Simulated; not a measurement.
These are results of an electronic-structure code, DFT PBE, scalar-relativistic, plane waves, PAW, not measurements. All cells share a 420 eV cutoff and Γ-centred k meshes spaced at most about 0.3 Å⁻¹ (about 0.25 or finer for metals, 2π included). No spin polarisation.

Energies over the elements count from the elements' standard structures at the same level (O₂ as a molecule), with no fitted energy shifts.

Temperature and zero-point effects are left out. The comparison covers the computed candidates alone. These runs have no spin–orbit coupling, which can matter for Bi. An odd number of electrons in the primitive cell allows no gap without spin; a larger cell or a magnetic state could open one.

A search for Bi₅O₂ gave 4 distinct relaxed structures. Coordination counts Bi atoms around O (those within 1.25 times the shortest such distance or 1.15 times the sum of covalent radii; a plus sign parts nearer from farther groups). Cells relaxed within their symmetry can be saddle points.

Question: Which structure of Bi₅O₂ came out lowest?

Answer: The one with space group I4/mmm (No. 139), reached from: a cell proposed by chemical analogy. It has a = 3.967 Å, c = 22.421 Å, 25.2 Å³/atom, no gap on the mesh. Bi on a site of symmetry 4mm has 4 O at 2.36 Å, 12 Bi at 3.68–3.97 Å and 1 Bi at 4.33 Å; Bi on a second site of symmetry 4mm is surrounded by 4 Bi at 3.41 Å, 4 Bi at 3.68 Å and 5 Bi at 3.90–3.97 Å; Bi on a site of symmetry 4/mmm is surrounded by 8 Bi at 3.41 Å, 4 Bi at 3.97 Å and 2 Bi at 4.33 Å; around O lie 4 Bi at 2.36 Å and 4 O at 2.80 Å. Its energy over the elements is −0.40 eV/atom. It lies below the elements, which doesn't yet make it stable against other compounds or structures. An observed structure of this formula, if there is one, may be missing.

```yaml
crystal:
  lattice:
    - [-1.98327, 1.98327, 11.21042]
    - [1.98327, -1.98327, 11.21042]
    - [1.98327, 1.98327, -11.21042]
  atoms:
    - { symbol: Bi, position: [0.69327, 0.69327, 0.00000] }
    - { symbol: Bi, position: [0.30673, 0.30673, 0.00000] }
    - { symbol: Bi, position: [0.08687, 0.08687, 0.00000] }
    - { symbol: Bi, position: [0.91313, 0.91313, 0.00000] }
    - { symbol: Bi, position: [0.50000, 0.50000, 0.00000] }
    - { symbol: O, position: [0.75000, 0.25000, 0.50000] }
    - { symbol: O, position: [0.25000, 0.75000, 0.50000] }
```

Question: How much higher is the C2/m structure with 24.9 Å³/atom and coordination O 3+2 (reached from: a cell proposed by chemical analogy, changed on relaxing)?

Answer: 68 meV/atom. It has no gap on its mesh.

Question: How much higher is the I4/mmm structure with 24.0 Å³/atom and coordination O 1+4 (reached from: a cell proposed by chemical analogy)?

Answer: 63 meV/atom. It has no gap on its mesh.

Some types were kept out of the candidates beforehand, so the set may lack a known form.
